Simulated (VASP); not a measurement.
BaZn:

```xyz
2
Lattice="-2.0090 2.0090 3.2321 2.0090 -2.0090 3.2321 2.0090 2.0090 -3.2321" Properties=species:S:1:pos:R:3 pbc="T T T"
Ba    0.0000    0.0000    3.2321
Zn    0.0000    0.0000    0.0000
```

The cell was built by a generator and needn't be a form met in nature.

| Quantity | Value |
| --- | --- |
| Program | VASP 6.6.1 |
| Task | relaxation of cell and atoms |
| Functional | PBE |
| Potentials or basis | VASP PAW PBE potentials, release 64 (Ba_sv, Zn) |
| Cutoff | 600 eV |
| k mesh | 9 × 9 × 9 |
| Occupations | methfessel-paxton, width 0.1 eV |
| Spin | no spin polarisation |

At the start: pressure 19.8 GPa; volume 26.09 Å³/atom.

**Question.** How do energy, volume and symmetry change on relaxing?

**Answer.** Over 13 steps the energy falls by 750.3 meV/atom and the volume is 42.50 Å³/atom (+62.9 %); space group Fm-3m (No. 225, to 0.05 Å).

Step by step:
```csv
step,energy change (eV),largest force (eV/Å),pressure (GPa),volume (Å³)
1,0.0000,0.0000,19.84,52.18
2,-1.4827,0.0000,1.02,80.37
3,-1.4960,0.0000,0.36,83.17
4,-1.4903,0.0000,-0.73,88.94
5,-1.4986,0.0000,-0.09,85.31
6,-1.4983,0.0000,0.07,84.54
7,-1.4990,0.0000,0.11,84.36
8,-1.4996,0.0000,0.20,84.00
9,-1.5004,0.0000,0.06,84.69
10,-1.5005,0.0000,-0.02,85.12
11,-1.5005,0.0000,-0.02,85.09
12,-1.5005,0.0000,-0.02,85.06
13,-1.5005,0.0000,0.01,85.01
```

Final structure:
```xyz
2
Lattice="-2.4643 2.4643 3.4993 2.4643 -2.4643 3.4993 2.4643 2.4643 -3.4993" Properties=species:S:1:pos:R:3 pbc="T T T"
Ba    0.0000    0.0000    3.4993
Zn    0.0000    0.0000    0.0000
```

Caveat: the volume moved by over 15 % at a fixed basis, so the end points are rough.

Cost: the PBE cell relaxation behind this (2 atoms in its input) needed 5.4 min on one MPI rank of Intel Xeon Platinum 8559C (Emerald Rapids). Command: `mpirun -np 1 vasp_std > vasp.out`. The host was shared with other jobs, which can slow a run.
